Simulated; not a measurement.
# O started in the widest void in zincblende BN, 65 atoms, charge 0

All numbers come from an electronic-structure code (PAW, plane waves, no spin–orbit coupling) at the single k point (¼, ¼, ¼) without its symmetry partners. The atoms were relaxed with PBEsol in a fixed cell; other functionals are single points on those atoms unless said otherwise. The valence top and gap of the host come from its small cell on a dense mesh, with the band extrema sought between the mesh points, lined up by the mean potential, PBEsol gap 4.30 eV, HSE06 gap 5.80 eV.

Cell: a = 7.212 Å, b = 7.212 Å, c = 7.212 Å, α = 90.00°, β = 90.00°, γ = 90.00°.

Nearest atoms after relaxation, from the placed atom (for vacancies from the middle of the vacant sites): B at 1.31 Å, N at 1.32 Å, N at 1.90 Å, B at 1.94 Å, B at 1.97 Å, N at 2.26 Å, N at 2.28 Å, B at 2.28 Å.

Chemical potentials μ are those of reference phases of the elements at zero temperature by the same functional (the usual solids, diamond for C, grey Sn, and the molecules H2, N2, O2, F2, Cl2, Br2 and S8).

```csv
functional,E(defect) − E(host) − Σ nμ + q·E_VBM (eV),monopole (eV),alignment (eV),formation energy at E_F = VBM (eV),moment (μB),"wall time, shared host"
PBEsol,6.42,0.00,0.00,6.42,0 (no spin),57 s on 7 threads of Neoverse-V2 (relaxation)
HSE06,6.84,0.00,0.00,6.84,0 (no spin),47 s on 7 threads of Neoverse-V2
```

HSE06 one-electron levels near the gap (the ten most localised at most), from the host's valence top:

```
level (eV)  spin  filling  atoms sharing it  element of the atom with most weight
     -0.29  both     2.00              48.9                                spread
     -0.06  both     2.00               6.2                                     O
```

All elements are taken at their own reference at once; growth conditions shift these energies, within the limits that competing phases set.

One k point and a cell of this size can leave errors of several tenths of an eV in such numbers.
